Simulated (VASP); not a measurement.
# Al (Cmmm) in VASP: a series of runs, part 3 of 3

VASP 6.6.1. Earlier steps stand in the parts before.

### 6 Single point, PBE

This run uses another cell than the first one, of 16.92 Å³/atom, 0.884 times its volume.

INCAR

```
SYSTEM = Al
ALGO = Fast
EDIFF = 1E-6
ENCUT = 520
GGA = PE
ISIF = 2
ISMEAR = 0
LASPH = .TRUE.
LCHARG = .FALSE.
LREAL = .FALSE.
LWAVE = .FALSE.
NBANDS = 8
NELM = 100
PREC = Accurate
SIGMA = 0.1
```

KPOINTS

```
k-points
0
G
  24 24 24
  0 0 0
```

POSCAR

```
Al
1.0
   -1.6174154499      1.6174154499      1.6174154499
    1.6174154499     -1.6174154499      1.6174154499
    1.6174154499      1.6174154499     -1.6174154499
Al
1
Direct
    0.0000000000      0.0000000000      0.0000000000
```

Potentials or basis: VASP PAW PBE potentials, release 64 (Al).

Started as:

```
$ cat potpaw_PBE.64/Al/POTCAR > POTCAR
$ mpirun -np 1 vasp_std > vasp.out
```

OUTCAR:

```text
SYSTEM = Al
   EDIFF = 1E-6
   ENCUT = 520
   GGA = PE
   ISIF = 2
   ISMEAR = 0
   LASPH = .TRUE.
   LREAL = .FALSE.
   NELM = 100
   PREC = Accurate

 ion  position               nearest neighbor table
   1  0.000  0.000  0.000-

  LATTYP: Found a body centered cubic cell.
 ALAT       =     3.2348308998

  Lattice vectors:

 A1 = (  -1.6174154499,   1.6174154499,   1.6174154499)
 A2 = (   1.6174154499,  -1.6174154499,   1.6174154499)
 A3 = (   1.6174154499,   1.6174154499,  -1.6174154499)

Analysis of symmetry for initial positions (statically):
=====================================================================
 Subroutine PRICEL returns:
 Original cell was already a primitive cell.

 Routine SETGRP: Setting up the symmetry group for a
 body centered cubic supercell.

 Subroutine GETGRP returns: Found 48 space group operations
 (whereof 48 operations were pure point group operations)
 out of a pool of 48 trial point group operations.

The static configuration has the point symmetry O_h .

Analysis of symmetry for dynamics (positions and initial velocities):
=====================================================================
 Subroutine PRICEL returns:
 Original cell was already a primitive cell.

 Routine SETGRP: Setting up the symmetry group for a
 body centered cubic supercell.

 Subroutine GETGRP returns: Found 48 space group operations
 (whereof 48 operations were pure point group operations)
 out of a pool of 48 trial point group operations.

The dynamic configuration has the point symmetry O_h .

 Subroutine INISYM returns: Found 48 space group operations
 (whereof 48 operations are pure point group operations),
 and found     1 'primitive' translations

----------------------------------------------------------------------------------------

                                     Primitive cell
[... 105 lines left out ...]
   EFERMI_NEDOS =   21; number of points for ismear=-14 and -15
   IALGO  =     68    algorithm
   IMIX   =      4    mixing-type and parameters
     AMIX     =   0.40;   BMIX     =  1.00
     AMIX_MAG =   1.60;   BMIX_MAG =  1.00
  volume/ion in A,a.u.               =      16.92       114.21
  Fermi-wavevector in a.u.,A,eV,Ry     =   0.919617  1.737824 11.506385  0.845695
  Thomas-Fermi vector in A             =   2.044831
   LORBIT       =      0    0 simple, 1 ext, 2 COOP (PROOUT), +10 PAW based schemes
   GGA     = PE    functional components
   LHFCALC =     F    Hartree Fock is set to
   AEXX    =    0.0000 exact exchange contribution
   IVDW    =     0    specifies the selected vdW correction
   LEPSILON=     F    determine dielectric tensor
   LRPA    =     F    only Hartree local field effects (RPA)
 non-spin polarized calculation
 RMM-DIIS sequential band-by-band and
 Gauss-broadening in eV      SIGMA  =   0.10
  energy-cutoff  :      520.00
  volume of cell :       16.92
 maximum number of plane-waves:       470
 NGX is ok and might be reduce to    24
   NGX = 11   NGY = 11   NGZ = 11

 number of electron       3.0000000 magnetization

 Free energy of the ion-electron system (eV)
  ---------------------------------------------------
  ext. energy  EPLUGINS =         0.00000000
  ---------------------------------------------------
  free energy    TOTEN  =        -3.65160924 eV

  energy without entropy =       -3.64970612  energy(sigma->0) =       -3.65065768

 E-fermi :   7.7189     XC(G=0): -10.1094

 val. band max:        7.6971719941   @ k =   0.3333   0.2500   0.0833
 cond. band min:       7.7454483315   @ k =  -0.3750   0.4167   0.1667
 fundamental gap:      0.0482763374
 Fermi energy:         7.7188709348

 k-point     1 :       0.0000    0.0000    0.0000
  band No.  band energies     occupation
      1      -3.2175      2.00000
      2      20.8536      0.00000
      3      20.8536      0.00000
      4      20.8536      0.00000
      5      22.0717      0.00000
      6      22.0717      0.00000
      7      22.0717      0.00000
      8      23.8622      0.00000
[... 243 lines left out ...]
 k-point    24 :       0.4583    0.0417    0.0000
  band No.  band energies     occupation
      1       3.1584      2.00000
      2       4.3547      2.00000
      3      14.9210      0.00000
      4      15.9547      0.00000
      5      17.9493      0.00000
      6      19.4659      0.00000
      7      27.7942      0.00000
      8      28.9781      0.00000

 [... further k-points ...]
[... 5 lines left out ...]
  --------------------------------------------------------------------------------------
  -------------------------------------------------------------------------------------
  Total       -0.0027363     -0.0027363     -0.0027363      0.0000000     -0.0000000      0.0000000
  in kB       -0.2590286     -0.2590286     -0.2590286      0.0000000     -0.0000000      0.0000000
  external PRESSURE =      -0.2590286 kB  Pullay stress =       0.0000000 kB

 VOLUME and BASIS-vectors are now :
 -----------------------------------------------------------------------------
  energy-cutoff  :      520.00
  volume of cell :       16.92
      direct lattice vectors                 reciprocal lattice vectors
    -1.617415450  1.617415450  1.617415450     0.000000000  0.309135170  0.309135170
     1.617415450 -1.617415450  1.617415450     0.309135170  0.000000000  0.309135170
     1.617415450  1.617415450 -1.617415450     0.309135170  0.309135170  0.000000000

 POSITION                                       TOTAL-FORCE (eV/Angst)
 -----------------------------------------------------------------------------------
      0.00000      0.00000      0.00000        -0.000000      0.000000     -0.000000
 -----------------------------------------------------------------------------------
    total drift:                               -0.000000      0.000000     -0.000000

  FREE ENERGIE OF THE ION-ELECTRON SYSTEM (eV)
  ---------------------------------------------------
  free  energy   TOTEN  =        -3.6516092424 eV

  energy  without entropy=       -3.6497061161  energy(sigma->0) =       -3.65065768
```

OSZICAR:

```text
N       E                     dE             d eps       ncg     rms          rms(c)
DAV:   1    -0.230149184050E+01   -0.23015E+01   -0.82451E+02  6616   0.202E+02
DAV:   2    -0.366883514893E+01   -0.13673E+01   -0.13226E+01  9408   0.185E+01
DAV:   3    -0.367533890457E+01   -0.65038E-02   -0.65021E-02  8128   0.141E+00
DAV:   4    -0.367535655327E+01   -0.17649E-04   -0.17648E-04  9848   0.673E-02
DAV:   5    -0.367535662497E+01   -0.71704E-07   -0.71842E-07  8192   0.283E-03    0.121E+00
RMM:   6    -0.366135315154E+01    0.14003E-01   -0.12894E-03  6611   0.197E-01    0.702E-01
RMM:   7    -0.365159252227E+01    0.97606E-02   -0.40308E-03  7441   0.333E-01    0.115E-01
RMM:   8    -0.365160684134E+01   -0.14319E-04   -0.16992E-04  7225   0.815E-02    0.203E-02
RMM:   9    -0.365160947087E+01   -0.26295E-05   -0.22786E-05  7343   0.295E-02    0.118E-02
RMM:  10    -0.365160924240E+01    0.22847E-06   -0.45139E-06  7485   0.131E-02
   1 F= -.36516092E+01 E0= -.36506577E+01  d E =-.190313E-02
```

stdout:

```text
POSCAR found type information on POSCAR Al
 POSCAR found :  1 types and       1 ions
 scaLAPACK will be used
 LDA part: xc-table for (Slater+PW92), standard interpolation
 POSCAR, INCAR and KPOINTS ok, starting setup
 FFT: planning ... GRIDC
 FFT: planning ... GRID_SOFT
 FFT: planning ... GRID
 WAVECAR not read
 entering main loop
```

It took 24 s on 1 thread of AMD EPYC 9R45 (Zen 5), shared host; peak memory 0.14 GiB.

What came out:

```
Free energy            : -3.6516 eV
Pressure               : 0.0 GPa
Band gap on the k mesh : none (metal or under the smearing width)
```

### 7 Overview

| task | cell | k mesh | cutoff (eV) | mesh quality | gap on the mesh (eV) | pressure (GPa) |
| --- | --- | --- | --- | --- | --- | --- |
| single point | Cmmm, 19.14 Å³/atom | 8 × 8 × 6 | 520 | coarse | none | 14.3 |
| single point | Cmmm, 18.84 Å³/atom | 8 × 8 × 6 | 520 | coarse | none | 0.1 |
| relaxation of cell and atoms | relaxed | 8 × 8 × 6 | 600 | coarse | none | -0.1 |
| single point | R-3m, 19.14 Å³/atom | 6 × 6 × 6 | 520 | coarse | none | 79.2 |
| single point | Im-3m, 16.92 Å³/atom | 24 × 24 × 24 | 520 | not flagged | none | 0.0 |

Alike in all rows: level PBE; potentials or basis VASP PAW PBE potentials, release 64 (Al); no spin polarisation; smearing gaussian 0.1 eV.

Caveats: some runs use coarse meshes; the pressure on the cell as given is tens of GPa (some runs); forces of over 1 eV/Å show positions far from the minimum, so gaps and moduli don't describe the material at rest (some runs).

Absolute energies hang on the potentials; compare differences alone.
